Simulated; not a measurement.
Relaxing aluminium (beta-Sn type)

Level of theory: DFT, r2SCAN, plane waves (500 eV) with PAW, scalar-relativistic. The PAW files were generated under PBE, with cores re-solved for the functional.

k-point mesh 13×13×9, Fermi-Dirac smearing 0.1 eV, no spin polarisation. Cell and atoms relax.

Starting structure:

```yaml
crystal:
  lattice:
    - [-2.517940941, 2.517940941, 1.3747957538]
    - [2.517940941, -2.517940941, 1.3747957538]
    - [2.517940941, 2.517940941, -1.3747957538]
  atoms:
    - { symbol: Al, position: [0.0, 0.0, 0.0] }
    - { symbol: Al, position: [0.75, 0.25, 0.5] }
hamiltonian:
  xc: r2scan
  pseudopotentials:
    kind: paw
    paw:
      Al: "pseudopotentials/Al.paw"
basis:
  ecutwfc: 500
  fft_grid_basis: typed
kpoints:
  mp_grid: { grid: [13, 13, 9], shift: [0, 0, 0] }
magnetization:
  spin_polarized: false
scf:
  occupations: { method: fermi_dirac, width: 0.1 }
relax:
  max_steps: 60
  f_tol: 0.01
  cell: {}
```

**Question.** What cell does the relaxation end in?

**Answer.** C2/c with a = 2.810 Å, b = 8.632 Å, c = 2.844 Å, β = 90.62°; 17.24 Å³ per atom against 17.43 at the start (-1.1 %).

The cell has left the beta-Sn structure type; it ends in C2/c.

**Question.** How much energy does the relaxation gain?

**Answer.** 290.2 meV per atom.

The k-point mesh keeps fewer symmetry operations than the starting structure has, so the cell can leave it.

The r2SCAN relaxation behind this (2 atoms in its input) needed 7.2 min of wall time on one thread of Intel Xeon Platinum 8259CL (Skylake/Cascade Lake). Launch command: `dft run input.yaml --threads 1 --pin off --max-ram 3584MiB --backend cpu --events-out ev --progress --plain --runs-dir out`. The host was shared with other jobs. The program was a development build.
